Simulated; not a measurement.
## Energy ranking of NbGaSe3 structures

Computed with DFT PBE, scalar-relativistic, plane waves, PAW. Settings: cutoff 420 eV, Γ-centred meshes spaced at most about 0.3 Å⁻¹, and about 0.25 Å⁻¹ or finer for metals (2π included), Gaussian smearing. Spin is collinear in cells that carry moments; the others ran without spin or lost their moments.

Energies over the elements count from the elements' standard structures at the same level, with no fitted energy shifts.

These are static total energies at zero pressure. The comparison covers the computed candidates alone. The reference form of Se is held partly by dispersion forces, which this level lacks. Another magnetic order may lie lower.

Invented guesses were relaxed alike, and ends that match in structure, energy and magnetic state were merged. ΔE counts from the first row. Coordination counts Se atoms around Ga and Nb (those within 1.25 times the shortest such distance or 1.15 times the sum of covalent radii, 1.27 where that leaves under three; the shortest distance is added where it exceeds 1.18 times the sum of covalent radii). The ends were matched against large subsets of the Crystallography Open Database and the Materials Project, so a missing match doesn't prove that a structure is unreported.

| # | reached from | type and space group | atoms | Å³/atom | coordination | ΔE (meV/atom) | gap on mesh (eV) | moments | in databases |
| --- | --- | --- | --- | --- | --- | --- | --- | --- | --- |
| 1 | ZnAgF3 type (Pm-3m) | cubic perovskite, Pm-3m (No. 221) | 5 | 26.2 | Nb 6, Ga 12 from 3.6 Å | 0 | 0.00 | none | no match |
| 2 | KCuCl3 type (Pm-3m) | cubic perovskite, Pm-3m (No. 221) | 5 | 23.2 | Nb 12 from 3.4 Å, Ga 6 | 817 | 0.00 | parallel, 2.3 μB, with smaller opposite ones on Se | no match |
| 3 | random cell | P6/mmm (No. 191) | 5 | 28.6 | Nb 12 from 3.8 Å, Ga 6 | 1282 | 0.00 | parallel, 1.7 μB | no match |

The lowest: Space group Pm-3m (No. 221), cubic, a = 5.079 Å. Around Nb lie 6 Se at 2.54 Å; Ga is surrounded by 12 Se at 3.59 Å (long against covalent radii, as for large ions); Se has 2 Nb at 2.54 Å, 4 Ga at 3.59 Å and 8 Se at 3.59 Å. Its energy over the elements is −0.29 eV/atom. Whether it is stable depends on the other phases of the system, which aren't compared here. An observed structure of this formula, if there is one, may be missing.

```
CELL_PARAMETERS angstrom
5.07916 0.00000 0.00000
0.00000 5.07916 0.00000
0.00000 0.00000 5.07916
ATOMIC_POSITIONS crystal
Nb 0.00000 0.00000 0.00000
Ga 0.50000 0.50000 0.50000
Se 0.00000 0.00000 0.50000
Se 0.00000 0.50000 0.00000
Se 0.50000 0.00000 0.00000
```

The second: Space group Pm-3m (No. 221), cubic, a = 4.877 Å. Around Nb lie 12 Se at 3.45 Å; around Ga lie 6 Se at 2.44 Å; Se is surrounded by 2 Ga at 2.44 Å, 4 Nb at 3.45 Å and 8 Se at 3.45 Å. Counting Se atoms around Ga and Nb, the first has Nb 6, Ga 12 from 3.6 Å and the second has Nb 12 from 3.4 Å, Ga 6. Cells relaxed within their symmetry can be saddle points.

```
Nb Ga Se
1.0
     4.87672    0.00000    0.00000
     0.00000    4.87672    0.00000
     0.00000    0.00000    4.87672
Nb Ga Se
1 1 3
Direct
  0.00000 0.00000 0.00000
  0.50000 0.50000 0.50000
  0.50000 0.50000 0.00000
  0.00000 0.50000 0.50000
  0.50000 0.00000 0.50000
```

Some candidate types were left out of the draw beforehand, so a known form may be missing.
